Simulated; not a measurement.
Trial structure of CaHf3O2, not yet relaxed:

```yaml
crystal:
  lattice:
    - [4.43912, 0.00000, 0.00000]
    - [-2.21956, 3.84439, 0.00000]
    - [0.00000, 0.00000, 6.93267]
  atoms:
    - { symbol: Ca, position: [0.00000, 0.00000, 0.00000] }
    - { symbol: Hf, position: [0.00000, 0.00000, 0.50000] }
    - { symbol: Hf, position: [0.33333, 0.66667, 0.00000] }
    - { symbol: Hf, position: [0.66667, 0.33333, 0.00000] }
    - { symbol: O, position: [0.33333, 0.66667, 0.50000] }
    - { symbol: O, position: [0.66667, 0.33333, 0.50000] }
```

Level of theory: DFT PBE, scalar-relativistic, plane waves, PAW. Cutoff 420 eV; k points 6×6×4 on the computed 6-atom cell (Γ-centred); Gaussian smearing, width 0.10 eV; no spin polarisation.

Energies over the elements count from the elements' standard structures at the same level (O₂ as a molecule), with no fitted energy shifts.

Q: Estimate its pressure, forces and energy as it stands.

A: The pressure is 4.1 GPa (the mean over three directions, positive in compression), the largest force is 0.00 eV/Å (symmetry fixes the atoms), and the energy is +1.02 eV/atom against the elements. The shortest distance is 2.56 Å.

Q: Is it a good guess?

A: A rough one: relaxing gains about 0.90 eV/atom (the start's value is from the coarse mesh, so the gain is rough) in 21 ionic steps and ends at +0.11 eV/atom on the finer mesh. The symmetry stays P6/mmm (No. 191). The volume per atom shrinks by 7.8 %, from 19.7 to 18.2 Å³. The shortest distance goes from 2.56 Å (Ca–Hf, Hf–O and Hf–Hf) to 2.25 Å (Ca–Hf and Hf–O). The ratio c/a of the conventional cell changes by a factor of 0.54. Conventional cell: a = 5.295 Å, c = 4.492 Å. Ca is surrounded by 2 Hf at 2.25 Å and 6 Hf at 3.06 Å; Hf on a site of symmetry 6/mmm is surrounded by 2 Ca at 2.25 Å, 6 O at 3.06 Å and 12 Hf at 3.79 Å; O has 2 Hf at 2.25 Å; 1 more site not described.

The last run used a 12×12×8 mesh (in the run's order of axes) for its 6-atom cell and Gaussian smearing of 0.10 eV. These runs have no spin–orbit coupling, which can matter for Hf. The relaxation can't lower the symmetry of the start, and the grade says only how near the guess is to its own end. Symmetry constrained the relaxation, so the result can be a saddle point. Another cell of CaHf3O2 relaxed alike, in P-3m1, lies 1.36 eV/atom lower, so this cell isn't the stable form at this level.

Wall time of the runs with 6 atoms in the input, where recorded: PBE single point, 22 s; PBE cell relaxation (3 runs), 4.9 to 6.2 min each. They ran on one thread of Intel Xeon at 2.5 GHz (Skylake/Cascade Lake). Launch command: `dft run input.yaml --threads 1 --pin off --max-ram 2560MiB --backend cpu --events-out ev --progress --plain --runs-dir out`. This isn't a like-for-like benchmark. The hosts were shared, so the times are rough. The program was a development build.
